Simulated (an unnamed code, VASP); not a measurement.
# H4C12O in two plane-wave programs

Wanted: the spread between two codes on one cell, functional and k mesh. Of the first pair: The cell is taken from a series of runs on this material, whose earlier steps may have relaxed, scaled, displaced or heated it; both programs get it as it stands.

Program: the unnamed code. Level of theory: plane waves, with VASP 6.6.1 beside it; PBE. Results are calculated unless marked as measured.

**1. The starting structure**

The cell holds 34 atoms: 8 H, 2 O and 24 C. Cell: a = 5.044 Å, b = 5.044 Å, c = 21.514 Å, α = 90.0°, β = 90.0°, γ = 60.0°. It derives from C. As first built, before any earlier steps moved the atoms or strained the cell (in the runner's words): kind terminated face; group OH; share_of_top_atoms 0.5; rest H; oxygen_in_back_bonds 0; lower_face H. Vacuum lies along c.

**2. The unnamed code: single point, PBE, pair 1**

The unnamed code runs on its default PAW (the set named soft_2) files.

A single point takes one fixed geometry, so differences don't come from the geometry; what else differs is listed under the comparison.

Contents of input.yaml:

```yaml
crystal:
  lattice:
    - [5.044499777, 0.0, 0.0]
    - [2.5222498885, 4.3686649563, 0.0]
    - [0.0, 0.0, 21.5136689229]
  atoms:
    - { symbol: H, position: [0.1695460215, 0.009906898, 0.6748940918] }
    - { symbol: H, position: [0.6695460215, 0.009906898, 0.6748940918] }
    - { symbol: O, position: [-0.00844508, -0.0043483089, 0.659443677] }
    - { symbol: O, position: [0.49155492, -0.0043483089, 0.659443677] }
    - { symbol: H, position: [0.0015923611, 0.4982337475, 0.6426036704] }
    - { symbol: H, position: [0.5015923611, 0.4982337475, 0.6426036704] }
    - { symbol: C, position: [6.69022e-05, -0.0002376919, 0.592436815] }
    - { symbol: C, position: [0.5000669022, -0.0002376919, 0.592436815] }
    - { symbol: C, position: [0.0007000739, 0.4987047084, 0.5916142129] }
    - { symbol: C, position: [0.5007000739, 0.4987047084, 0.5916142129] }
    - { symbol: C, position: [0.8331824445, 0.3337221945, 0.5686117871] }
    - { symbol: C, position: [0.3331824445, 0.3337221945, 0.5686117871] }
    - { symbol: C, position: [0.8340140598, 0.8319928563, 0.5689830947] }
    - { symbol: C, position: [0.3340140598, 0.8319928563, 0.5689830947] }
    - { symbol: C, position: [0.8337395416, 0.3325337402, 0.4966536452] }
    - { symbol: C, position: [0.3337395416, 0.3325337402, 0.4966536452] }
    - { symbol: C, position: [0.832942564, 0.8340311113, 0.4967684285] }
    - { symbol: C, position: [0.332942564, 0.8340311113, 0.4967684285] }
    - { symbol: C, position: [0.1666526881, 0.1666949194, 0.4726516449] }
    - { symbol: C, position: [0.6666526881, 0.1666949194, 0.4726516449] }
    - { symbol: C, position: [0.1666880098, 0.6665980413, 0.4728749718] }
    - { symbol: C, position: [0.6666880098, 0.6665980413, 0.4728749718] }
    - { symbol: C, position: [0.166666667, 0.166666667, 0.400901033] }
    - { symbol: C, position: [0.666666667, 0.166666667, 0.400901033] }
    - { symbol: C, position: [0.166666667, 0.666666667, 0.400901033] }
    - { symbol: C, position: [0.666666667, 0.666666667, 0.400901033] }
    - { symbol: C, position: [0.0, 0.0, 0.376969639] }
    - { symbol: C, position: [0.5, 0.0, 0.376969639] }
    - { symbol: C, position: [0.0, 0.5, 0.376969639] }
    - { symbol: C, position: [0.5, 0.5, 0.376969639] }
    - { symbol: H, position: [0.0, 0.0, 0.325374534] }
    - { symbol: H, position: [0.5, 0.0, 0.325374534] }
    - { symbol: H, position: [0.0, 0.5, 0.325374534] }
    - { symbol: H, position: [0.5, 0.5, 0.325374534] }
kpoints:
  mp_grid: { grid: [6, 6, 1] }
scf:
  occupations: { method: fermi_dirac, width: 0.02 }
  n_extra_bands: 24
hamiltonian:
  xc: pbe
  pseudopotentials: { kind: paw }
output:
  forces: true
  write_potential: true
  volumetric_format: []
  dos:
    projected:
      site_lists:
        adsorbate: [2, 0, 3, 1, 4, 5]
        layer_1: [6, 7, 8, 9]
        layer_2: [10, 11, 12, 13]
        layer_3: [14, 15, 16, 17]
        middle: [18, 19, 20, 21]
        other_layers: [22, 23, 24, 25, 26, 27, 28, 29, 30, 31, 32, 33]
    de: 0.05
    e_range: [-30, 12]
    method: { smearing: { sigma: 0.12, scheme: gaussian } }
  eigenstates:
    kpoints:
      - [0.33333333, -0.33333333, 0.0]
      - [0.25, -0.375, 0.0]
      - [0.16666667, -0.41666667, 0.0]
      - [0.08333333, -0.45833333, 0.0]
      - [0.0, 0.5, 0.0]
      - [-0.08333333, 0.45833333, 0.0]
      - [-0.16666667, 0.41666667, 0.0]
      - [-0.25, 0.375, 0.0]
      - [-0.33333333, 0.33333333, 0.0]
      - [-0.41666667, 0.29166667, 0.0]
      - [0.5, 0.25, 0.0]
      - [0.41666667, 0.20833333, 0.0]
      - [0.33333333, 0.16666667, 0.0]
      - [0.25, 0.125, 0.0]
      - [0.16666667, 0.08333333, 0.0]
      - [0.08333333, 0.04166667, 0.0]
      - [0.0, 0.0, 0.0]
      - [0.07142857, 0.0, 0.0]
      - [0.14285714, 0.0, 0.0]
      - [0.21428571, 0.0, 0.0]
      - [0.28571429, 0.0, 0.0]
      - [0.35714286, 0.0, 0.0]
      - [0.42857143, 0.0, 0.0]
      - [0.5, 0.0, 0.0]
      - [-0.42857143, 0.0, 0.0]
      - [-0.35714286, 0.0, 0.0]
      - [-0.28571429, 0.0, 0.0]
      - [-0.21428571, 0.0, 0.0]
      - [-0.14285714, 0.0, 0.0]
      - [-0.07142857, 0.0, 0.0]
      - [0.04166667, 0.08333333, 0.0]
      - [0.08333333, 0.16666667, 0.0]
      - [0.125, 0.25, 0.0]
      - [0.16666667, 0.33333333, 0.0]
      - [0.20833333, 0.41666667, 0.0]
      - [0.25, 0.5, 0.0]
      - [0.29166667, -0.41666667, 0.0]
    e_range: [-8.0, 6.0]
    unfold:
      supercell_matrix: [[2, 0, 0], [0, 2, 0], [0, 0, 1]]
      layers:
        axis: 3
        edges: [0.139446, 0.429018, 0.429118, 0.571368, 0.571468, 0.86082]
efield:
  axis: 3
  dipole_correction: true
```

Started as:

```sh
$ dft run input.yaml --threads 4 --pin off --max-ram 11264MiB --backend cpu --events-out ev --progress --plain --runs-dir out
```

Numbers of over 12 decimals in the logs are rounded to 6 here.

The program printed:

```text
scf.n_extra_bands = 24 over 58 filled bands (N_el = 116.0): the run solves 82 bands
Engine: dft, aarch64-unknown-linux-gnu
Pseudopotentials: kind: paw
Pseudopotential: H, paw, valence charge 1, recommended cutoff 420 eV (normal), H.paw
Pseudopotential: O, paw, valence charge 6, recommended cutoff 420 eV (normal), O.paw
Pseudopotential: C, paw, valence charge 4, recommended cutoff 420 eV (normal), C.paw
Functional definition: PBE
  parameter kappa = 0.804
  parameter beta = 0.066725
  exchange = pbe_x(kappa = kappa, mu = beta*pi^2/3)
  correlation = pbe_c(beta = beta)
Crystal: 34 atoms, lattice volume = 474.112 Å³
Basis set: ecut = 420 eV, 9317 PW (Γ), exchange–correlation on 72×72×288 points (8 copies of the dense FFT grid, shifted against one another)
Bands: 82, of which v1, the nominal top of the filled ones, is band 58 counted from 1 (57 counted from 0)
Symmetry: 2 space group operations
Space group: P1 (ITA 1), of the structure as read, at distance tolerance 7.8e-5 Å
k-points: 20 of 36 (time reversal used)
Non-local potential: H, projectors of the file, l = 0: 2, l = 1: 1
Non-local potential: O, projectors of the file, l = 0: 2, l = 1: 2, l = 2: 1
Non-local potential: C, projectors of the file, l = 0: 2, l = 1: 2, l = 2: 1
PAW form: soft (Blöchl's): semilocal exchange-correlation on the pseudo side does not see the compensation charge
PAW one-centre angular grid: H, 110 points (default); XC on 64 Gauss nodes
PAW one-centre angular grid: O, 110 points (default); XC on 64 Gauss nodes
PAW one-centre angular grid: C, 110 points (default); XC on 64 Gauss nodes
Initial density: superposition of atomic densities (neutral atoms: chi_scale 0, normalization atom), corrected by the library's trained network
Initial wavefunctions: pseudopotential atomic-orbital guess
Functional: x = pbe(κ = 0.804, μ = 0.219515), c = pbe(β = 0.066725)
SCF iter   1: F=—  HF=-7282.214188 eV  |F-HF|=—  |Δ(HF+E_count)|=         —  Δρ=3.39e-3  dr2=1.88e-1  ethr=1.77e-3  p=-0.008 e·Å  D=-3.04e-3 V/Å  ΔV_dip=0.07 eV  dr2_dipole=5.46e-2  V_vac-E_F(+/−)=3.01/2.94 eV  ⟨swp⟩=15.6  Hψ=13344  notcnv=0  defer=168
efield: sawtooth ramp at fractional position 0.9501 (placed from the atoms, in the widest stretch of the axis that holds none; the zero of the levels goes with the place), width 0.1000; the density the first Hamiltonian is built on has a dipole p = -0.008 e·Å; the dipole correction subtracts the counter field D = -3.04e-3 V/Å, which shifts the + side's vacuum level by +0.07 eV against the − side's; the planar-averaged density in the ramp window peaks in size at 1.3e-4 e/Å³
preconditioner: auto → Resta (q_TF=auto, 2.158 Å⁻¹)  ε∞=2.4  [insulator: Δε(μ)=3.399 eV  Ē_g=15.597 eV  σ=0.020 eV  W_gap=1.00  n_scr=80 (ndim 8)  ℏωp=18.4 eV  f_vac=0.565  D(μ)=0.00/eV (n_scr^D=0)  ε∞_Penn≈2.4  vacuum switching on, ρ_ref=1.8e-2 e/Å³]
SCF iter   2: F=—  HF=-7282.175118 eV  |F-HF|=—  |Δ(HF+E_count)|=   3.91e-2  Δρ=2.37e-3  dr2=2.33e-2  ethr=1.62e-4  p=-0.131 e·Å  D=-5.01e-2 V/Å  ΔV_dip=1.08 eV  dr2_dipole=1.80e-3  V_vac-E_F(+/−)=3.51/2.43 eV  ⟨swp⟩=3.5  Hψ=2714  notcnv=0  defer=368
SCF iter   3: F=—  HF=-7282.174102 eV  |F-HF|=—  |Δ(HF+E_count)|=   1.02e-3  Δρ=1.15e-3  dr2=5.31e-3  ethr=2.00e-5  p=-0.115 e·Å  D=-4.38e-2 V/Å  ΔV_dip=0.94 eV  dr2_dipole=1.03e-4  V_vac-E_F(+/−)=3.32/2.38 eV  ⟨swp⟩=3.1  Hψ=2222  notcnv=0  defer=368
SCF iter   4: F=—  HF=-7282.174981 eV  |F-HF|=—  |Δ(HF+E_count)|=   8.79e-4  Δρ=5.49e-4  dr2=2.14e-3  ethr=4.57e-6  p=-0.123 e·Å  D=-4.68e-2 V/Å  ΔV_dip=1.01 eV  dr2_dipole=1.94e-6  V_vac-E_F(+/−)=3.31/2.30 eV  ⟨swp⟩=3.0  Hψ=2252  notcnv=0  defer=368
SCF iter   5: F=—  HF=-7282.174904 eV  |F-HF|=—  |Δ(HF+E_count)|=   7.66e-5  Δρ=1.15e-4  dr2=9.06e-5  ethr=1.85e-6  p=-0.124 e·Å  D=-4.75e-2 V/Å  ΔV_dip=1.02 eV  dr2_dipole=2.94e-7  V_vac-E_F(+/−)=3.25/2.23 eV  ⟨swp⟩=3.0  Hψ=2624  notcnv=0  defer=368
SCF iter   6: F=—  HF=-7282.175014 eV  |F-HF|=—  |Δ(HF+E_count)|=   1.10e-4  Δρ=4.06e-5  dr2=6.95e-6  ethr=7.81e-8  p=-0.125 e·Å  D=-4.76e-2 V/Å  ΔV_dip=1.02 eV  dr2_dipole=2.68e-8  V_vac-E_F(+/−)=3.24/2.22 eV  ⟨swp⟩=2.8  Hψ=2602  notcnv=0  defer=368
SCF iter   7: F=—  HF=-7282.175016 eV  |F-HF|=—  |Δ(HF+E_count)|=   1.49e-6  Δρ=8.02e-6  dr2=2.84e-7  ethr=5.99e-9  p=-0.125 e·Å  D=-4.77e-2 V/Å  ΔV_dip=1.03 eV  dr2_dipole=2.01e-8  V_vac-E_F(+/−)=3.24/2.22 eV  ⟨swp⟩=2.0  Hψ=2432  notcnv=0  defer=368
SCF iter   8: F=-7282.175016 eV  HF=-7282.175016 eV  |F-HF|=2.08e-9  |Δ(HF+E_count)|=   6.43e-8  Δρ=2.67e-6  dr2=2.56e-8  ethr=8.62e-11  p=-0.125 e·Å  D=-4.76e-2 V/Å  ΔV_dip=1.03 eV  dr2_dipole=1.33e-10  V_vac-E_F(+/−)=3.24/2.22 eV  ⟨swp⟩=30.6  Hψ=19010  notcnv=0
SCF 1 converged in 8 iterations: F = -7282.175016 eV  dr2 = 2.56e-8
  greatest PAW one-centre occupation: 0.862 electrons in one spin orbital (limit 2), on the O atom at site 3 (counted from 0), in its partial waves of l = 0
NSCF: frozen V_eff on 37 k-points
efield: sawtooth ramp at fractional position 0.9501 (kept from the solve that this one continues, or follows in the run), width 0.1000; the density the first Hamiltonian is built on has a dipole p = -0.125 e·Å; the dipole correction subtracts the counter field D = -4.76e-2 V/Å, which shifts the + side's vacuum level by +1.03 eV against the − side's; the planar-averaged density in the ramp window peaks in size at 3.4e-6 e/Å³
WARN: The output density's exchange-correlation potential varies sharply where the density is thin. Do not read a vacuum level from v_tot or v_xc, or from such a field of the output density. On a cell that repeats whose density bears no net charge and no dipole along the vacuum's axis use v_es (v_loc + v_h of the components); under efield.dipole_correction with no amplitude use v_es + v_field, which holds any externa [...]
SCF converged after 8 iterations
Free energy (F): -7282.175016 eV
Harris-Foulkes:  -7282.175016 eV  (|F-HF|=2.08e-9)
Internal energy: -7282.175016 eV  (E = F + TS)
E sigma→0 (E₀):  -7282.175016 eV
Fermi energy:    2.794746 eV
Dipole field:    D = -0.047656 V/Å  (p = -0.124865 e·Å, saw-weighted, corrected)
Work function:   Φ+ = 3.2410 eV   Φ− = 2.2158 eV
Levels:          The Fermi level and band energies are counted from a zero that moves with the ramp; work functions are not
--- Per-component energies (eV) ---
  E_band       = -831.749595
  E_kinetic    = 2671.963628
  E_local      = -86427.394517  (includes V_loc(G=0)·N_el)
  E_nonlocal   = 750.401555
  E_hartree    = 42069.905514
  E_xc         = -1386.108484
  E_vxc        = -1728.915872  (∫ρ·V_xc dr)
  E_paw        = -2702.922676  (= ΣΔE_a)
  E_vpaw       = -237.976944  (= ΣTr[D̂ρ^β])
  E_aug_tail   = -0.005238  (compensation charges beyond the density's cutoff)
  E_efield     = 0.002975  (sawtooth field / dipole correction)
  E_vefield    = 0.380094  (∫n·V_field dr)
  E_ewald      = 37741.982228
  E_smearing   = -0.000000  (= −TS)
  E_closure    = 0.000000  (closes the sum)
  Σ components = -7282.175016   (vs F -7282.175016, Δ=0.00e0)
--- Forces (eV/Å), atoms counted from 1 ---
  atom   1  H     -0.01098262     0.00032182     0.00483927
  atom   2  H     -0.01098262     0.00032182     0.00483927
  atom   3  O      0.01753950    -0.00540037     0.01502244
  atom   4  O      0.01753950    -0.00540037     0.01502244
  atom   5  H     -0.00005087     0.00230958    -0.00098862
  atom   6  H     -0.00005087     0.00230958    -0.00098862
  atom   7  C     -0.01078765    -0.00381235     0.00184272
  atom   8  C     -0.01078765    -0.00381235     0.00184272
  atom   9  C     -0.00102524     0.00581320    -0.00284720
  atom  10  C     -0.00102524     0.00581320    -0.00284720
  atom  11  C      0.00257061    -0.01417839    -0.00994330
  atom  12  C      0.00257061    -0.01417839    -0.00994330
  atom  13  C      0.00115353     0.00944987    -0.00521129
  atom  14  C      0.00115353     0.00944987    -0.00521129
  atom  15  C      0.00292611     0.01546406    -0.01094881
  atom  16  C      0.00292611     0.01546406    -0.01094881
  atom  17  C     -0.00098854    -0.01010884     0.00238029
  atom  18  C     -0.00098854    -0.01010884     0.00238029
  atom  19  C     -0.00000863    -0.00329329     0.01843049
  atom  20  C     -0.00000863    -0.00329329     0.01843049
  atom  21  C     -0.00047412     0.00364758    -0.01226561
  atom  22  C     -0.00047412     0.00364758    -0.01226561
  atom  23  C      0.00071903    -0.01858393    -0.92855360
  atom  24  C      0.00071903    -0.01858393    -0.92855360
  atom  25  C     -0.00079013     0.01742830    -0.84768479
  atom  26  C     -0.00079013     0.01742830    -0.84768479
  atom  27  C     -0.00002868     0.00092418     0.76187609
  atom  28  C     -0.00002868     0.00092418     0.76187609
  atom  29  C      0.00023039    -0.00031514     0.78806576
  atom  30  C      0.00023039    -0.00031514     0.78806576
  atom  31  H      0.00006076    -0.00115964     0.11202698
  atom  32  H      0.00006076    -0.00115964     0.11202698
  atom  33  H     -0.00003907     0.00149041     0.11401153
  atom  34  H     -0.00003907     0.00149041     0.11401153
  max |Σ_I F_I| component: 1.05e-4 eV/Å
--- Band table (eV; the first three rows and the last of 20) ---
  k-point 0: bands = [... 54 lower, 0.3628, 0.3873, 1.3543, 1.3693, 4.2125, 5.1840, 5.7036, 6.7256, ... 20 higher]
  k-point 1: bands = [... 54 lower, -0.2096, 0.1033, 0.6689, 1.1163, 4.3774, 5.3622, 5.8995, 6.6290, ... 20 higher]
  k-point 2: bands = [... 54 lower, -0.5796, -0.4981, -0.2036, 0.4928, 4.8609, 5.8119, 6.4243, 6.5490, ... 20 higher]
  k-point 19: bands = [... 54 lower, -0.6370, -0.6370, -0.1837, -0.1837, 5.6179, 5.6179, 6.7926, 6.7926, ... 20 higher]
```

Wall time 2.1 min (4 threads of Arm Neoverse V1, shared host); peak memory 2 GiB.

**3. VASP: single point, PBE, pair 1**

The same cell, functional, mesh and smearing now go to VASP, with its own data sets.

Lines of VASP's logs that name or quote its potential files are left out.

Contents of INCAR:

```
SYSTEM = H4C12O
PREC = Accurate
ENCUT = 520
EDIFF = 1E-06
NELM = 120
ISMEAR = -1
SIGMA = 0.02
LREAL = Auto
ALGO = Normal
GGA = PE
NBANDS = 84
LORBIT = 11
LWAVE = .FALSE.
LCHARG = .FALSE.
ISIF = 2
LDIPOL = .TRUE.
IDIPOL = 3
DIPOL = 0.5 0.5 0.497
LVHAR = .TRUE.
LASPH = .TRUE.
GGA_COMPAT = .FALSE.
EFERMI = MIDGAP
NELMDL = -8
KPAR = 4
```

Contents of POSCAR:

```
H4C12O
1.0
    5.0444997770      0.0000000000      0.0000000000
    2.5222498885      4.3686649563      0.0000000000
    0.0000000000      0.0000000000     21.5136689229
H O C
8 2 24
Direct
    0.1695460215      0.0099068980      0.6748940918
    0.6695460215      0.0099068980      0.6748940918
    0.0015923611      0.4982337475      0.6426036704
    0.5015923611      0.4982337475      0.6426036704
    0.0000000000      0.0000000000      0.3253745340
    0.5000000000      0.0000000000      0.3253745340
    0.0000000000      0.5000000000      0.3253745340
    0.5000000000      0.5000000000      0.3253745340
    0.9915549200      0.9956516911      0.6594436770
    0.4915549200      0.9956516911      0.6594436770
    0.0000669022      0.9997623081      0.5924368150
    0.5000669022      0.9997623081      0.5924368150
    0.0007000739      0.4987047084      0.5916142129
    0.5007000739      0.4987047084      0.5916142129
    0.8331824445      0.3337221945      0.5686117871
    0.3331824445      0.3337221945      0.5686117871
    0.8340140598      0.8319928563      0.5689830947
    0.3340140598      0.8319928563      0.5689830947
    0.8337395416      0.3325337402      0.4966536452
    0.3337395416      0.3325337402      0.4966536452
    0.8329425640      0.8340311113      0.4967684285
    0.3329425640      0.8340311113      0.4967684285
    0.1666526881      0.1666949194      0.4726516449
    0.6666526881      0.1666949194      0.4726516449
    0.1666880098      0.6665980413      0.4728749718
    0.6666880098      0.6665980413      0.4728749718
    0.1666666670      0.1666666670      0.4009010330
    0.6666666670      0.1666666670      0.4009010330
    0.1666666670      0.6666666670      0.4009010330
    0.6666666670      0.6666666670      0.4009010330
    0.0000000000      0.0000000000      0.3769696390
    0.5000000000      0.0000000000      0.3769696390
    0.0000000000      0.5000000000      0.3769696390
    0.5000000000      0.5000000000      0.3769696390
```

Contents of KPOINTS:

```
Automatic mesh
0
Gamma
6 6 1
0 0 0
```

PAW data sets: H, O and C (PBE family, release 64).

Started as:

```sh
$ mpirun -np 4 vasp_std
```

The program printed:

```text
[banner, memory and clock lines left out]
running    4 mpi-ranks, on    1 nodes
[...]
LDA part: xc-table for (Slater+PW92), standard interpolation
 POSCAR, INCAR and KPOINTS ok, starting setup
[...]
entering main loop
       N       E                     dE             d eps       ncg     rms          rms(c)
DAV:   1     0.828958046151E+03    0.82896E+03   -0.53467E+04  3360   0.120E+03
DAV:   2    -0.172094871515E+03   -0.10011E+04   -0.95098E+03  4728   0.292E+02
DAV:   3    -0.271319139529E+03   -0.99224E+02   -0.98426E+02  4064   0.924E+01
DAV:   4    -0.273916729775E+03   -0.25976E+01   -0.25882E+01  4504   0.171E+01
[...]
DAV:  26    -0.261148602607E+03   -0.91406E-05   -0.56644E-07  2724   0.269E-03    0.374E-04
DAV:  27    -0.261148604338E+03   -0.17306E-05   -0.12069E-07  2800   0.124E-03    0.505E-04
DAV:  28    -0.261148605201E+03   -0.86357E-06   -0.38591E-08  2768   0.591E-04
   1 F= -.26114861E+03 E0= -.26114861E+03  d E =0.000000E+00
```

From OUTCAR (step 3):

```text
  Total        4.7978225      3.6460753     -1.4440499     -0.0012652     -0.0232039      0.0975044
  in kB       16.2133751     12.3212535     -4.8799061     -0.0042757     -0.0784134      0.3294985
  external PRESSURE =       7.8849075 kB  Pullay stress =       0.0000000 kB

 POSITION                                       TOTAL-FORCE (eV/Angst)
 -----------------------------------------------------------------------------------
      0.88026      0.04328     14.51945         0.075632      0.001313      0.061773
      3.40251      0.04328     14.51945         0.075632      0.001313      0.061773
      1.26470      2.17662     13.82476         0.000890      0.002195      0.023595
      3.78695      2.17662     13.82476         0.000890      0.002195      0.023595
      0.00000      0.00000      7.00000         0.000228     -0.001500      0.084598
      2.52225      0.00000      7.00000         0.000228     -0.001500      0.084598
      1.26112      2.18433      7.00000         0.000122      0.001173      0.086612
      3.78337      2.18433      7.00000         0.000122      0.001173      0.086612
      7.51318      4.34967     14.18705        -0.060392     -0.004936      0.103079
      4.99093      4.34967     14.18705        -0.060392     -0.004936      0.103079
      2.52199      4.36763     12.74549        -0.023920     -0.004494     -0.104325
      5.04424      4.36763     12.74549        -0.023920     -0.004494     -0.104325
      1.26139      2.17867     12.72779        -0.000347      0.011307      0.004323
      3.78364      2.17867     12.72779        -0.000347      0.011307      0.004323
[...]
-----------------------------------------------------------------------------------
    total drift:                               -0.005614      0.011293     -0.000124

  FREE ENERGIE OF THE ION-ELECTRON SYSTEM (eV)
  ---------------------------------------------------
  free  energy   TOTEN  =      -261.1486052014 eV

  energy  without entropy=     -261.1486052014  energy(sigma->0) =     -261.14860520

[... 3 further parts left out ...]
[key lines of the parts left out:]
E-fermi :   1.6203
```

[end of part 1 of 2]

[Lines on the potential files, build, host, timing and source positions are cut from VASP's logs without a mark.]

[Logs are printed without paths, hosts, clocks, repeated set-up lines and the standing remarks that a program may print on its own settings, such as how far it seeks lower states.]

[Hosts, paths, dates, database ids (printed as entryN), source tags and the programs' standing remarks are cut or masked in the printed files.]

[VASP runs that did not converge can be left out without a line of their own.]
